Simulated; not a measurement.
## Electric field gradients in K₃TaS₄

The cell is a refined structure from the COD whose atoms were relaxed with PBE, the cell held.

```cif
data_K3TaS4
_symmetry_space_group_name_H-M 'Pnma'
_symmetry_Int_Tables_number 62
_cell_length_a 9.3150
_cell_length_b 10.8490
_cell_length_c 9.4070
_cell_angle_alpha 90.000
_cell_angle_beta 90.000
_cell_angle_gamma 90.000
loop_
_atom_site_label
_atom_site_type_symbol
_atom_site_symmetry_multiplicity
_atom_site_Wyckoff_symbol
_atom_site_fract_x
_atom_site_fract_y
_atom_site_fract_z
K1 K 8 d 0.5574 0.5463 0.2884
K9 K 4 c 0.6354 0.2500 0.0815
Ta Ta 4 c 0.7140 0.2500 0.5122
S17 S 4 c 0.4894 0.2500 0.4141
S21 S 4 c 0.6917 0.2500 0.7539
S25 S 8 d 0.8336 0.4240 0.4459
```

One atom of each set is listed.

Method: Kohn–Sham DFT, r2SCAN, plane waves and PAW, scalar-relativistic, 500 eV cutoff, Γ-centred 3×3×3 k-points, Fermi–Dirac smearing 0.02 eV.

V_zz is the principal component of the electric field gradient with the largest magnitude, η = (V_xx − V_yy)/V_zz and C_Q = eQV_zz/h. ν_Q = 3|C_Q|/[2I(2I − 1)].

41K: I = 3/2, Q = 73.40 mb; 181Ta: I = 7/2, Q = 3170 mb; ³³S: I = 3/2, Q = -69.40 mb. Quadrupole moments are those of Pyykkö's year-2017 table.

Q: Give the quadrupolar parameters of the distinct sites.

A: 

```
site  atoms                                            first shell  C_Q (MHz)     η  ν_Q (MHz)
  K1      8                 7 S at 3.23–3.59 Å; also 1 K at 3.83 Å       2.40  0.80       1.20
  K9      4  7 S at 3.13–3.77 Å; also 2 K at 3.83 Å, 2 S at 4.33 Å       3.00  0.77       1.50
  Ta      4                                     4 S at 2.28–2.29 Å       -274  0.87       19.6
 S17      4                     1 Ta at 2.29 Å; also 1 K at 3.30 Å       1.36  0.33      0.680
 S21      4                1 Ta at 2.28 Å; also 5 K at 3.13–3.23 Å       1.22  0.42      0.611
 S25      8                1 Ta at 2.28 Å; also 2 K at 3.25–3.31 Å       1.12  0.30      0.562
```

Without spin–orbit coupling the gradients at and beside Ta can be off by some per cent, at some sites by more. With these PAW files V_zz is typically within 2 to 3 % of all-electron values, but misses above 10 % occur on Ta.

Timing: the run behind this (32 atoms in its input) took 4.1 min of wall time on one thread of Arm Neoverse V2. Launch command: `dft run input.yaml --threads 1 --pin off --max-ram 3072MiB --backend cpu --events-out ev --progress --plain --runs-dir out`. The host was shared with other jobs. The program was a development build.
